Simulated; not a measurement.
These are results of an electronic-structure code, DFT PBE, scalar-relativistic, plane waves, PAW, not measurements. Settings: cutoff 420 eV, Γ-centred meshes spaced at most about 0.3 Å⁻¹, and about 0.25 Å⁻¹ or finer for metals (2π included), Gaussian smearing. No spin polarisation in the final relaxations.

All energies are static (0 K, no zero-point motion). All come from trial cells, and lower structures may exist.

Question: These unrelaxed guesses for HfGe2 are each relaxed within their symmetry. Order them by the energy at which they end, lowest first.
A.

```
CELL_PARAMETERS angstrom
3.39199 0.00000 0.00000
-1.69599 2.93755 0.00000
0.00000 0.00000 5.62940
ATOMIC_POSITIONS crystal
Hf 0.00000 0.00000 0.00000
Ge 0.33333 0.66667 0.23348
Ge 0.66667 0.33333 0.76652
```

B.

```
CELL_PARAMETERS angstrom
3.61097 0.00000 0.00000
0.00000 3.61097 0.00000
0.00000 0.00000 4.74383
ATOMIC_POSITIONS crystal
Hf 0.50000 0.50000 0.50000
Ge 0.00000 0.00000 0.50000
Ge 0.50000 0.50000 0.00000
```

C.

```
CELL_PARAMETERS angstrom
2.97955 0.00000 0.00000
0.00000 2.97955 0.00000
0.00000 0.00000 6.14756
ATOMIC_POSITIONS crystal
Hf 0.00000 0.00000 0.00000
Ge 0.50000 0.50000 0.29500
Ge 0.50000 0.50000 0.70500
```

D.

```
CELL_PARAMETERS angstrom
3.84159 0.00000 0.00000
-1.92079 3.32691 0.00000
0.00000 0.00000 9.40981
ATOMIC_POSITIONS crystal
Hf 0.66667 0.33333 0.30600
Hf 0.33333 0.66667 0.69400
Ge 0.00000 0.00000 0.38000
Ge 0.00000 0.00000 0.62000
Ge 0.66667 0.33333 0.02300
Ge 0.33333 0.66667 0.97700
```

Answer: C (ends in P4/mmm, 0 meV/atom), A (ends in P-3m1, 161 meV/atom), B (ends in P4/mmm, 0.41 eV/atom), D (ends in P-3m1, 0.62 eV/atom).

Spin–orbit coupling, which can matter for Hf, is left out. Cells relaxed within their symmetry can be saddle points. The part of the Crystallography Open Database at hand lists HfGe2 in space group No. 63, which no cell shown has. Some structure types and database cells were kept out of the candidates from the start, so a known form may be missing.

Run times: 4 of the runs behind this (PBE cell relaxation; inputs of 3 to 6 atoms) took 3.2 to 6.2 min of wall time each, on one thread of Intel Xeon at 2.5 GHz (Skylake/Cascade Lake). Launch command: `dft run input.yaml --threads 1 --pin off --max-ram 2560MiB --backend cpu --events-out ev --progress --plain --runs-dir out`. The hosts were shared with other jobs. The program was a development build.
